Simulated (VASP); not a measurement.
LiGeN:

```xyz
3
Lattice="2.6081 -1.5061 0.0000 2.6081 1.5061 0.0000 -0.0145 0.0000 4.7299" Properties=species:S:1:pos:R:3 pbc="T T T"
Li    4.4040    0.0000    0.0487
Ge    0.9097    0.0000    2.5082
N     2.6484    0.0000    3.5144
```

The cell was built by a generator and needn't be a form met in nature.

Base run:

| Quantity | Value |
| --- | --- |
| Program | VASP 6.6.1 |
| Functional | HSE06 |
| Potentials or basis | VASP PAW PBE potentials, release 64 (Li_sv, Ge_d, N) |
| Cutoff | 520 eV |
| k mesh | 8 × 8 × 4 |
| Occupations | gaussian, width 0.02 eV |
| Spin | no spin polarisation |

Its results: band gap on the k mesh 2.06 eV, indirect (least direct gap 2.83 eV); largest force 0.672 eV/Å.

Problem. The run is repeated on the same cell with these changes: functional from HSE06 to PBE; further incar settings from ALGO = Normal; EDIFF = 1e-05; NBANDS = 18 to ALGO = Normal; EDIFF = 1e-07; NBANDS = 18. What comes out?

Solution. Band gap on the k mesh 1.27 eV, indirect (least direct gap 2.11 eV); largest force 0.003 eV/Å.

Caveats: the PAW data sets were made with another functional, which shifts forces and pressure a little (some runs).

A k mesh can miss the band edges.

Not every run made on this cell is shown here.

Wall time of the runs with 3 atoms in the input: PBE single point, 13 s; HSE06 single point, 25 min. They ran on 4 MPI ranks of Intel Xeon Platinum 8488C (Sapphire Rapids). Launch command: `mpirun -np 4 vasp_std > vasp.out`. Each time covers all that its run computed. The hosts were shared, so the times are rough.
